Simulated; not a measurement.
The calculation used DFT PBE, scalar-relativistic, plane waves, PAW. Settings: cutoff 420 eV, Γ-centred meshes spaced at most about 0.3 Å⁻¹ (2π included), Gaussian smearing. No spin polarisation.

These are static total energies at zero pressure.

Compare these two cells of AlAuC4N4, each relaxed at this level.

1.

```cif
data_structure
_symmetry_space_group_name_H-M 'C2/m'
_symmetry_Int_Tables_number 12
_cell_length_a 9.6086
_cell_length_b 10.1755
_cell_length_c 4.2752
_cell_angle_alpha 90.000
_cell_angle_beta 94.400
_cell_angle_gamma 90.000
_cell_volume 416.76
loop_
_atom_site_label
_atom_site_type_symbol
_atom_site_symmetry_multiplicity
_atom_site_Wyckoff_symbol
_atom_site_fract_x
_atom_site_fract_y
_atom_site_fract_z
_atom_site_occupancy
Al1 Al 2 b 0.50000 0.00000 0.00000 1
C1 C 4 i 0.36470 0.00000 0.36911 1
C2 C 4 g 0.50000 0.69359 0.00000 1
Au1 Au 2 a 0.00000 0.00000 0.00000 1
N1 N 4 i 0.35020 0.00000 0.63800 1
N2 N 4 g 0.50000 0.80804 0.00000 1
```

2.

```cif
data_structure
_symmetry_space_group_name_H-M 'P-43m'
_symmetry_Int_Tables_number 215
_cell_length_a 5.8896
_cell_length_b 5.8896
_cell_length_c 5.8896
_cell_angle_alpha 90.000
_cell_angle_beta 90.000
_cell_angle_gamma 90.000
_cell_volume 204.30
loop_
_atom_site_label
_atom_site_type_symbol
_atom_site_symmetry_multiplicity
_atom_site_Wyckoff_symbol
_atom_site_fract_x
_atom_site_fract_y
_atom_site_fract_z
_atom_site_occupancy
Al1 Al 1 b 0.50000 0.50000 0.50000 1
C1 C 4 e 0.20430 0.20430 0.20430 1
Au1 Au 1 a 0.00000 0.00000 0.00000 1
N1 N 4 e 0.31938 0.31938 0.31938 1
```

Question: Which would you expect to be lower, and how large is the difference?

Answer: Cell 2 is lower, by 7 meV/atom. Cell 1 has space group C2/m (No. 12), 20.8 Å³/atom and a gap of 3.56 eV on its mesh; cell 2 has space group P-43m (No. 215), 20.4 Å³/atom and a gap of 4.10 eV. The shortest distance is 1.16 Å (C–N) in cell 1 and 1.17 Å (C–N) in cell 2. Even the lower one lies +0.17 eV/atom against the reference forms of the elements (uncorrected), so neither is stable at this level. In cell 1, Al has 4 N at 1.95–2.03 Å and 2 C at 2.12 Å; around C on a site of symmetry m lie 1 N at 1.17 Å and 1 Al at 2.12 Å; around Au lie 2 C at 1.97 Å; N on a site of symmetry m is surrounded by 1 C at 1.17 Å and 1 Al at 2.03 Å; 2 more sites not described. In cell 2, Al has 4 N at 1.84 Å; C is surrounded by 1 N at 1.17 Å and 1 Au at 2.08 Å; around Au lie 4 C at 2.08 Å; around N lie 1 C at 1.17 Å and 1 Al at 1.84 Å. Both come from invented guesses.

No dispersion correction is applied, so the spacing and binding between layers, chains or molecules are poorly described (C2/m), and this can change margins and order among such cells. Spin–orbit coupling, which can matter for Au, is left out. Kohn–Sham gaps at this level usually fall short of measured ones. Cells relaxed within their symmetry can be saddle points.
